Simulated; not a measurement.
**Structures of Re₃Hg: which is lowest?**

Plane-wave DFT with scalar-relativistic PAW potentials, cutoff 420 eV, Γ-centred meshes chosen by cell and gap, Gaussian smearing with energies taken to zero width. Every cell was relaxed (cell and atoms) in a run of its own, within the symmetry of its start. Functional: PBE.

Relaxed structures (starts from databases or built by putting these elements on another compound's sites):
A. Fm-3m, 4 atoms in the computed cell, a = 6.371 Å; sites (symmetry × multiplicity) Re -43m × 8 + m-3m × 4, Hg m-3m × 4; start: built
B. Pm-3n, 8 atoms in the computed cell, a = 5.055 Å; sites (symmetry × multiplicity) Re -4m.2 × 6, Hg m-3. × 2; start: built
C. Pm-3m, 4 atoms in the computed cell, a = 3.989 Å; sites (symmetry × multiplicity) Re 4/mm.m × 3, Hg m-3m × 1; start: built

Question: Rank them by energy. Could pressure change the order?

Answer:
| structure | group | E − E(lowest) (meV/atom) | V (Å³/atom) | gap on mesh (eV) |
| --- | --- | --- | --- | --- |
| C | Pm-3m | 0.0 | 15.86 | 0.00 |
| B | Pm-3n | 45 | 16.15 | 0.00 |
| A | Fm-3m | 64 | 16.17 | 0.00 |

C is lowest, 45 meV/atom under B. The lowest is also the densest of these, so pressure wouldn't bring one of the others in at first order. Other structures may lie lower than all of these, and vibrations aren't counted.

Spin-orbit coupling is left out, which matters for the bands of heavy elements.

Run times: 3 timed runs behind this (PBE cell relaxation; inputs of 4 to 8 atoms) took 9.1 to 42 s of wall time each, on one thread of Intel Xeon 6975P-C (Granite Rapids). Launch command: `dft run input.yaml --threads 1 --pin off --max-ram 2560MiB --backend cpu --events-out ev --progress --plain --runs-dir out`. The hosts were shared, so the times are rough. The program was a development build.
